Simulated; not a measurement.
## Calculated with an electronic-structure code: TlOsS₂, relaxation

The command:

```bash
dft run input.yaml --threads 2 --pin off --max-ram 3584MiB --backend cpu --events-out ev --progress --plain --runs-dir out
```

input.yaml:

```yaml
crystal:
  lattice:
    - [0.0, 5.373528, 0.0]
    - [5.898761, -2.686764, 0.0]
    - [2.770902, 2.686764, -6.161205]
  atoms:
    - { symbol: Tl, position: [0.034, 0.709, 0.641] }
    - { symbol: Tl, position: [0.966, 0.291, 0.359] }
    - { symbol: Os, position: [0.254, 0.0, 0.0] }
    - { symbol: Os, position: [0.746, 0.0, 0.0] }
    - { symbol: S, position: [0.259, 0.219, 0.701] }
    - { symbol: S, position: [0.741, 0.781, 0.299] }
    - { symbol: S, position: [0.416, 0.74, 0.908] }
    - { symbol: S, position: [0.584, 0.26, 0.092] }
  symmetry: { tolerance: 0.0003 }
kpoints:
  mp_grid: { grid: [4, 4, 4], shift: [0, 0, 0] }
magnetization:
  spin_polarized: false
scf:
  occupations: { method: fermi_dirac, width: 0.0288 }
  lower_state_search: "off"
hamiltonian:
  pseudopotentials: { kind: paw }
  xc: r2scan
basis:
  ecutwfc: 500
  fft_grid_basis: typed
relax:
  max_steps: 40
  cell: { p_target: 0.0 }
output:
  forces: true
  stress: true
  eigenvalues: true
  bader: true
  populations: true
  elf: true
  write_potential: true
  volumetric_format: npy
  dos:
    e_range: [-12, 8]
    de: 0.05
    projected: { site_lists: { Os: [Os], S: [S], Tl: [Tl] } }
checkpoint:
  read: saved_state
```

Origin of the cell: a known structure type with other elements, at an estimated volume, so it need not be a known compound.

The saved state is a converged single point of the same cell.

Steps («new basis» is an SCF on plane waves selected anew at the same cell):

```tsv
step	ΔF (meV/atom)	max force component (eV/Å)	P (GPa)	volume (Å³)	SCF iterations	step was
1	0.0	1.728	-3.83	195.29	7	accepted
2	-37.5	0.191	0.05	195.50	7	accepted
3	-38.4	0.132	-0.01	193.94	7	accepted
4	-38.6	0.021	0.00	193.40	6	accepted
5	-38.7	0.013	-0.02	193.59	8	accepted
6	-38.7	0.006	0.01	193.52	7	accepted
7	-38.6	0.006	0.01	193.52	6	new basis
```

Step 1, with forces in eV/Å:

```xyz
8
Lattice="0.000 5.374 0.000 5.899 -2.687 0.000 2.771 2.687 -6.161" Properties=species:S:1:pos:R:3:forces:R:3 pbc="T T T" step=1
Tl    5.958    0.000   -3.949    0.108    0.000   -0.028
Tl    2.711    5.374   -2.212   -0.108    0.000    0.028
Os    0.000    1.365    0.000    0.000   -0.817    0.000
Os    0.000    4.009    0.000    0.000    0.817    0.000
S     3.234    2.687   -4.319   -0.360    0.000   -1.728
S     5.435    2.687   -1.842    0.360    0.000    1.728
S     6.881    2.687   -5.594    1.167    0.000   -0.548
S     1.789    2.687   -0.567   -1.167    0.000    0.548
```

Step 2, with forces in eV/Å:

```xyz
8
Lattice="0.000 5.418 0.000 5.884 -2.709 0.035 2.727 2.709 -6.116" Properties=species:S:1:pos:R:3:forces:R:3 pbc="T T T" step=2
Tl    5.960    0.000   -3.886    0.043    0.000   -0.014
Tl    2.651    5.418   -2.196   -0.043    0.000    0.014
Os    0.000    1.347    0.000    0.000    0.191    0.000
Os    0.000    4.072    0.000    0.000   -0.191    0.000
S     3.207    2.709   -4.374   -0.014    0.000    0.010
S     5.404    2.709   -1.707    0.014    0.000   -0.010
S     6.892    2.709   -5.589   -0.147    0.000    0.007
S     1.719    2.709   -0.492    0.147    0.000   -0.007
```

Step 3, with forces in eV/Å:

```xyz
8
Lattice="0.000 5.438 0.000 5.853 -2.719 0.022 2.726 2.719 -6.084" Properties=species:S:1:pos:R:3:forces:R:3 pbc="T T T" step=3
Tl    5.954    0.000   -3.864    0.018    0.000    0.016
Tl    2.625    5.438   -2.197   -0.018    0.000   -0.016
Os    0.000    1.364    0.000    0.000   -0.132    0.000
Os    0.000    4.074    0.000    0.000    0.132    0.000
S     3.206    2.719   -4.355   -0.010    0.000    0.064
S     5.372    2.719   -1.707    0.010    0.000   -0.064
S     6.848    2.719   -5.572    0.005    0.000    0.000
S     1.730    2.719   -0.489   -0.005    0.000    0.000
```

Step 4, with forces in eV/Å:

```xyz
8
Lattice="0.000 5.433 0.000 5.842 -2.717 0.015 2.729 2.717 -6.085" Properties=species:S:1:pos:R:3:forces:R:3 pbc="T T T" step=4
Tl    5.956    0.000   -3.863    0.007    0.000    0.012
Tl    2.615    5.433   -2.207   -0.007    0.000   -0.012
Os    0.000    1.358    0.000    0.000   -0.012    0.000
Os    0.000    4.075    0.000    0.000    0.012    0.000
S     3.208    2.717   -4.350   -0.021    0.000   -0.006
S     5.363    2.717   -1.720    0.021    0.000    0.006
S     6.842    2.717   -5.582    0.012    0.000   -0.004
S     1.729    2.717   -0.488   -0.012    0.000    0.004
```

Step 7, with forces in eV/Å:

```xyz
8
Lattice="0.000 5.436 0.000 5.845 -2.718 0.011 2.734 2.718 -6.085" Properties=species:S:1:pos:R:3:forces:R:3 pbc="T T T" step=7
Tl    5.968    0.000   -3.849   -0.003    0.000    0.000
Tl    2.611    5.436   -2.225    0.003    0.000    0.000
Os    0.000    1.359    0.000    0.000   -0.004    0.000
Os    0.000    4.077    0.000    0.000    0.004    0.000
S     3.195    2.718   -4.347    0.005    0.000    0.003
S     5.383    2.718   -1.727   -0.005    0.000   -0.003
S     6.849    2.718   -5.596   -0.002    0.000   -0.006
S     1.730    2.718   -0.478    0.002    0.000    0.006
```

| Property | Result |
| --- | --- |
| Free energy lowered by | 38.6 meV/atom |
| Volume change | -0.91 % |
| Final pressure | 0.01 GPa |
| Relaxation steps listed | 7 |

Caveats: no moments, though an odd count or open d shells may carry them; no spin-orbit coupling, though heavy elements are present; the k mesh is coarse if the cell is a metal; the relaxation held the start's symmetry, so the end may be a saddle point.

Time: 110 s on 2 threads of Intel(R) Xeon(R) Platinum 8488C (Sapphire Rapids), with other jobs on the host, peak memory 1.1 GiB, from a saved density.
